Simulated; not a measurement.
A run of the program:

File input.yaml:

```yaml
crystal:
  lattice:
    - [3.66317621, 0.0, 0.0]
    - [0.0, 3.66317621, 0.0]
    - [0.0, 0.0, 3.66317621]
  atoms:
    - { symbol: Sn, position: [0.0, 0.0, 0.0] }
    - { symbol: S, position: [0.5, 0.5, 0.5] }
hamiltonian:
  xc: revpbe
  pseudopotentials: { kind: paw }
kpoints:
  mp_grid: { grid: [7, 7, 7] }
scf:
  occupations: { method: fermi_dirac, width: 0.05 }
output:
  forces: true
  stress: true
  eigenvalues: true
relax:
  f_tol: 0.01
  max_steps: 40
  cell: { stress_tol: 0.05 }
```

Potentials or basis: built-in PAW.

The run is started by

```console
$ dft run input.yaml --threads 2 --pin off --max-ram 5632MiB --backend cpu --events-out ev --progress --plain --runs-dir out
```

Hardware: 2 threads of Arm Neoverse V2, on a shared host.

Problem. Estimate the wall time of this run.

Solution. Wall time 2.5 s on 2 threads of Arm Neoverse V2, with other jobs on the host, peak memory 0.3 GiB. Counts: scf iterations 30, plane waves 895, k points 20, bands 14, ion steps 5.
